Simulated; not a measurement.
All numbers below come from DFT PBE, scalar-relativistic, plane waves, PAW. All cells share a 420 eV cutoff and Γ-centred k meshes spaced at most about 0.3 Å⁻¹ (about 0.25 or finer for metals, 2π included). No spin polarisation in the final relaxations.

All energies are static (0 K, no zero-point motion).

Compare these two cells of Zr₃F₂, each relaxed at this level.

1.

```yaml
crystal:
  lattice:
    - [2.93471, 1.69436, 3.10953]
    - [-2.93471, 1.69436, 3.10953]
    - [0.00000, -3.38872, 3.10953]
  atoms:
    - { symbol: Zr, position: [0.50000, 0.50000, 0.00000] }
    - { symbol: Zr, position: [0.00000, 0.50000, 0.50000] }
    - { symbol: Zr, position: [0.50000, 0.00000, 0.50000] }
    - { symbol: F, position: [0.50000, 0.50000, 0.50000] }
    - { symbol: F, position: [0.00000, 0.00000, 0.00000] }
```

2.

```yaml
crystal:
  lattice:
    - [5.43921, 0.00000, 0.00000]
    - [-2.71960, 4.71049, 0.00000]
    - [0.00000, 0.00000, 4.32042]
  atoms:
    - { symbol: Zr, position: [0.50000, 0.00000, 0.00000] }
    - { symbol: Zr, position: [0.00000, 0.50000, 0.00000] }
    - { symbol: Zr, position: [0.50000, 0.50000, 0.00000] }
    - { symbol: F, position: [0.00000, 0.00000, 0.50000] }
    - { symbol: F, position: [0.00000, 0.00000, 0.00000] }
```

Task: Which is lower in energy, and by how much?

Result: Cell 1 is lower, by 0.66 eV/atom. Cell 1 has space group R-3m (No. 166), 18.6 Å³/atom and no gap on its mesh; cell 2 has space group P6/mmm (No. 191), 22.1 Å³/atom and no gap. Counting F atoms around Zr (those within 1.25 times the shortest such distance or 1.15 times the sum of covalent radii), cell 1 and cell 2 both have Zr 2. The denser one is the lower, and pressure would at first widen the difference. Both come from invented guesses. A third cell relaxed alike, in R32, lies 0.55 eV/atom below the lower of the two.

A magnetic state wasn't ruled out in cells without spin, among them P6/mmm. Cells relaxed within their symmetry can be saddle points.

The equal Zr–F counts hide very different bonding. In the P6/mmm cell, fluorines line up along c at half the 4.32042 Å repeat, too close for fluoride ions, while the Zr–F contacts in the plane are well beyond a normal bond length. Closed-shell and electrostatic repulsion along these chains, with little Zr–F attraction to offset it, is probably the main reason for the 0.66 eV/atom penalty. The R-3m cell keeps its fluorines apart and places one of them in a Zr octahedron at ordinary bonding distance. Its other fluorine sits in an oversized Zr cage and is poorly bound, which suggests why a different arrangement, the R32 cell, can be lower still.

The absence of a gap in both cells fits the composition: fluorine takes up only a small share of the Zr valence electrons, leaving the rest in Zr d-derived metallic states. The ordering therefore ranks two unfavourable arrangements and doesn't identify a ground state; nor does it test stability against separation into Zr metal and ZrF₄.

Timing: 3 of the runs behind this (PBE cell relaxation; inputs of 5 atoms) took 1.9 to 5.8 min of wall time each, on one thread of Intel Xeon Platinum 8259CL (Skylake/Cascade Lake). Launch command: `dft run input.yaml --threads 1 --pin off --max-ram 2560MiB --backend cpu --events-out ev --progress --plain --runs-dir out`. The hosts were shared, and the program was a development build.
